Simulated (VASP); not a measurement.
Here is a VASP 6.6.1 calculation.

The input POSCAR:

```
InAs                                    
1.0
    4.3290250800      0.0000000000      0.0000000000
    0.0000000000      6.1221659800      0.0000000000
    0.0000000000      0.0000000000      4.2215235511
  In              As            
     2     2
Direct
     0.0000000000000000    0.9978844890926889    0.0000000000000000
     0.5000000000000000    0.4978844890926889    0.5000000000000000
     0.0000000000000000    0.2521155109073111    0.5000000000000000
     0.5000000000000000    0.7521155109073111    0.0000000000000000
```

File INCAR.step1:

```
SYSTEM = InAs
  PREC = Accurate
  ENCUT = 520
  EDIFF = 1E-7
  ISMEAR = 0
  SIGMA = 0.02
  LREAL = .FALSE.
  LASPH = .TRUE.
  NELM = 60
  ALGO = Normal
  ISIF = 2
  LWAVE = .FALSE.
  LCHARG = .TRUE.
  GGA = CA
```

File KPOINTS.step1:

```
Automatic mesh
0
G
  7 5 7
  0 0 0
```

Contents of INCAR.step2:

```
SYSTEM = InAs
  PREC = Accurate
  ENCUT = 520
  EDIFF = 1E-7
  ISMEAR = 0
  SIGMA = 0.05
  LREAL = .FALSE.
  LASPH = .TRUE.
  NELM = 60
  ALGO = Normal
  ISIF = 2
  LWAVE = .FALSE.
  LCHARG = .FALSE.
  GGA = CA
  ICHARG = 11
```

The input KPOINTS.step2:

```
path GXSYGZURTZ,YT,UX,SR
15
line-mode
reciprocal
 0.0000000000  0.0000000000  0.0000000000  G
 0.0000000000  0.0000000000  0.5000000000  X

 0.0000000000  0.0000000000  0.5000000000  X
 0.5000000000  0.0000000000  0.5000000000  S

 0.5000000000  0.0000000000  0.5000000000  S
 0.5000000000  0.0000000000  0.0000000000  Y

 0.5000000000  0.0000000000  0.0000000000  Y
 0.0000000000  0.0000000000  0.0000000000  G

 0.0000000000  0.0000000000  0.0000000000  G
 0.0000000000  0.5000000000  0.0000000000  Z

 0.0000000000  0.5000000000  0.0000000000  Z
 0.0000000000  0.5000000000  0.5000000000  U

 0.0000000000  0.5000000000  0.5000000000  U
 0.5000000000  0.5000000000  0.5000000000  R

 0.5000000000  0.5000000000  0.5000000000  R
 0.5000000000  0.5000000000  0.0000000000  T

 0.5000000000  0.5000000000  0.0000000000  T
 0.0000000000  0.5000000000  0.0000000000  Z

 0.5000000000  0.0000000000  0.0000000000  Y
 0.5000000000  0.5000000000  0.0000000000  T

 0.0000000000  0.5000000000  0.5000000000  U
 0.0000000000  0.0000000000  0.5000000000  X

 0.5000000000  0.0000000000  0.5000000000  S
 0.5000000000  0.5000000000  0.5000000000  R
```

Potentials or basis: VASP PAW LDA potentials, release 64 (In_d, As).

Command:

```console
$ cat potpaw_LDA.64/In_d/POTCAR potpaw_LDA.64/As/POTCAR > POTCAR
$ cp INCAR.step1 INCAR
$ cp KPOINTS.step1 KPOINTS
$ mpirun -np 1 vasp_std > vasp.out
$ cp INCAR.step2 INCAR
$ cp KPOINTS.step2 KPOINTS
$ mpirun -np 1 vasp_std > vasp.out
```

**Question.** What does it give for the band gap along the path?

**Answer.** None (metal or under the smearing width).

Levels at the corners of the path, in eV from the Fermi level:
```
point  band 15  band 16  band 17  band 18  band 19  band 20  band 21  band 22
    Γ    -2.20    -0.54    -0.14    -0.12     0.03     1.34     2.02     3.62
    X    -2.91    -2.91    -1.15    -1.15     2.27     2.27     4.76     4.77
    X    -2.91    -2.91    -1.15    -1.15     2.27     2.27     4.76     4.76
    S    -2.40    -2.40    -2.40    -2.40     1.35     1.35     1.84     1.84
    S    -2.40    -2.40    -2.40    -2.40     1.35     1.35     1.84     1.84
    Y    -2.95    -2.95    -0.97    -0.97     2.58     2.58     4.84     4.84
    Y    -2.95    -2.95    -0.97    -0.97     2.58     2.58     4.84     4.85
    Γ    -2.20    -0.54    -0.14    -0.12     0.03     1.34     2.02     3.62
    Γ    -2.20    -0.54    -0.14    -0.12     0.03     1.34     2.02     3.62
    Z    -1.57    -1.57    -1.34    -1.34     2.09     2.09     2.59     2.59
    Z    -1.57    -1.57    -1.34    -1.34     2.09     2.09     2.59     2.59
    U    -1.10    -1.10    -1.10    -1.10     0.61     0.61     4.44     4.46
    U    -1.10    -1.10    -1.10    -1.10     0.61     0.61     4.45     4.46
    R    -3.01    -3.01    -2.93    -2.93     3.93     3.93     4.07     4.07
    R    -3.01    -3.01    -2.93    -2.93     3.93     3.93     4.07     4.07
    T    -1.09    -1.09    -0.92    -0.92     0.80     0.80     4.54     4.54
    T    -1.09    -1.09    -0.92    -0.92     0.80     0.80     4.54     4.54
    Z    -1.57    -1.57    -1.34    -1.34     2.09     2.09     2.59     2.59
    Y    -2.95    -2.95    -0.97    -0.97     2.58     2.58     4.84     4.84
    T    -1.09    -1.09    -0.92    -0.92     0.80     0.80     4.55     4.59
    U    -1.10    -1.10    -1.10    -1.10     0.61     0.61     4.44     4.45
    X    -2.91    -2.91    -1.15    -1.15     2.27     2.27     4.76     4.76
    S    -2.40    -2.40    -2.40    -2.40     1.35     1.35     1.84     1.84
    R    -3.01    -3.01    -2.93    -2.93     3.93     3.93     4.07     4.07
```

Caveat: the log is that of the step along the path at fixed density, whose energy, stress, charges and moments have no meaning; spin-orbit coupling is left out, which moves the levels of the heavy elements.

Time and hardware: the LDA band structure behind this (4 atoms in its input) took 3.1 min (wall time) on one MPI rank of Intel Xeon Platinum 8488C (Sapphire Rapids). The host was shared with other jobs.
